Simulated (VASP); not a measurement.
Wanted: the native input for a VASP 6.6.1 run.

* Task: single point
* Functional: PBE
* Potentials or basis: VASP PAW PBE potentials, release 64 (Sn_d, O)
* Cutoff: 520 eV
* k mesh: 3 × 5 × 1
* Occupations: fermi-dirac, width 0.05 eV
* Spin: no spin polarisation
* Dipole correction: no
* Further INCAR settings: ALGO = Normal; EDIFF = 1e-07; NBANDS = 35

The structure of SnO2 lies in POSCAR:

```
SnO2
1.0
    4.7489690000      0.0000000000      0.0000000000
   -0.0259000000      3.1752170000      0.0000000000
    0.0000000000      0.0000000000     16.8598400000
Sn O
2 4
Direct
    0.0409061251      0.0064061763      0.0247497604
    0.4871494498      0.5505264680      0.1815753886
    0.3795910797      0.1130606192      0.0817852957
    0.8011444334      0.5175706101      0.0247284672
    0.6886767810      0.0037329732      0.2158026411
    0.0975023786      0.5043541906      0.2098570924
```

The cell was built by a generator and needn't be a form met in nature.

One way to write it, as run:

INCAR

```
  PREC = Accurate
  ENCUT = 520
  EDIFF = 1E-7
  ISMEAR = -1
  SIGMA = 0.05
  LREAL = F
  LASPH = T
  NELM = 80
  ALGO = Normal
  ISIF = 2
  LWAVE = F
  LCHARG = F
  GGA = PE
  NBANDS = 35
```

KPOINTS

```
regular mesh
0
Gamma
  3 5 1
```

Potentials or basis: VASP PAW PBE potentials, release 64 (Sn_d, O).

Command:

```console
$ cat potpaw_PBE.64/Sn_d/POTCAR potpaw_PBE.64/O/POTCAR > POTCAR
$ mpirun -np 1 vasp_std > vasp.out
```

Results of the run:

```json
{"Largest force": "3.882 eV/Å", "Band gap on the k mesh": "0.09 eV, indirect (least direct gap 0.14 eV)"}
```

Caveat: the k mesh is coarse (spacing up to 0.44 Å⁻¹), so the values aren't converged; spin-orbit coupling is left out, which moves the levels of the heavy elements.

Wall time 82 s on 1 thread of Intel(R) Xeon(R) 6975P-C (Granite Rapids) (shared host), peak memory 0.33 GiB.
